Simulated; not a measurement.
Theory: DFT PBE, scalar-relativistic, plane waves, PAW. All cells share a 420 eV cutoff and Γ-centred k meshes spaced at most about 0.3 Å⁻¹ (about 0.25 or finer for metals, 2π included). No spin polarisation.

Temperature and zero-point effects are left out.

Question: Which of these relaxed structures of Al3O2 is the lowest in energy?
A.

Space group P-3m1 (No. 164). a = 2.933 Å, b = 2.933 Å, c = 9.393 Å, α = 90.00°, β = 90.00°, γ = 120.00°
```
atom  site  symmetry       x       y       z
  Al    2d       3m. 0.3333  0.6667  0.2516
  Al    1b      -3m. 0.0000  0.0000  0.5000
   O    2d       3m. 0.6667  0.3333  0.1778
```

B.

Space group R32:H (No. 155). a = 5.302 Å, b = 5.302 Å, c = 9.534 Å, α = 90.00°, β = 90.00°, γ = 120.00°
| atom | site | symmetry | x | y | z |
| --- | --- | --- | --- | --- | --- |
| Al | 9e | .2 | 0.0239 | 0.6667 | 0.1667 |
| O | 6c | 3. | 0.3333 | 0.6667 | 0.8182 |

C.

Space group R-3m:H (No. 166). a = 5.922 Å, b = 5.922 Å, c = 7.187 Å, α = 90.00°, β = 90.00°, γ = 120.00°
```tsv
atom	site	symmetry	x	y	z
Al	9d	.2/m	0.8333	0.6667	0.1667
O	6c	3m	0.0000	0.0000	0.7272
```

Answer: A. The next of these, B, lies 0.52 eV/atom higher. Counting O atoms around Al (those within 1.25 times the shortest such distance or 1.15 times the sum of covalent radii; the shortest distance is added where it is long for a bond; a slash parts the counts of unlike sites): A has Al 3/6 from 3.5 Å; B has Al 2; C has Al 2. All come from invented guesses.

No dispersion correction is applied, so the spacing and binding between layers, chains or molecules are poorly described (P-3m1, R32), and this can change margins and order among such cells. In P-3m1, R32, R-3m an odd number of electrons in the primitive cell allows no gap without spin; a larger cell or a magnetic state could open one. Cells relaxed within their symmetry can be saddle points. Some types were kept out of the candidates beforehand, so the set may lack a known form.
